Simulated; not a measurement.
**Two states of CrReS2**

```yaml
crystal:
  lattice:
    - [3.25192, 0.00585, -0.00637]
    - [-1.62089, 2.90215, -0.01727]
    - [-1.63743, 0.91664, 7.06165]
  atoms:
    - { symbol: Re, position: [0.20680, 0.86667, 0.49123] }
    - { symbol: S, position: [0.38012, 0.62710, 0.16280] }
    - { symbol: Cr, position: [0.96827, 0.99961, 0.99998] }
    - { symbol: S, position: [0.64680, 0.43827, 0.82963] }
```

Method: r2SCAN, with U_eff = 1.71 eV on Cr d, U_eff = 3.12 eV on Re d, V = 0.77 eV between Cr d and S p within 2.583 Å (all-electron-ortho-atomic projectors); PAW, plane waves to 500 eV, 6×6×3 (shifted by 0.5, 0, 0 steps) mesh, fermi-dirac occupations (width 0.1 eV), atoms fixed.

State A: Re1 up, Cr3 down (collinear spin). State B: Re1 up, Cr3 up (collinear spin).

**Question.** Compare the two self-consistent states.

**Answer.** State B is lower by 18.0 meV an atom at zero smearing; in free energy at this smearing B lies -14.9 meV an atom from A.

```
state  free energy (meV/atom)  largest moment in a small sphere (μB)  net moment (μB/cell)  gap on mesh (eV)  pressure (GPa)  largest force (eV/Å)
    A                    14.9                                   3.47                  1.19             metal            16.5                  3.66
    B                     0.0                                   3.53                  7.06             metal            18.2                  3.73
```

Origin: a cell with some sites substituted, so it need not be a known compound. Caveats: another magnetic order, which this cell may not hold, can open a gap; the k mesh is coarse if the cell is a metal; atoms or cell far from equilibrium.

Run times: of two timed runs behind this (inputs of 4 atoms), the shorter needed 96 s of wall time and the longer 1.9 min, on one thread (processor not recorded). The program was a development build.
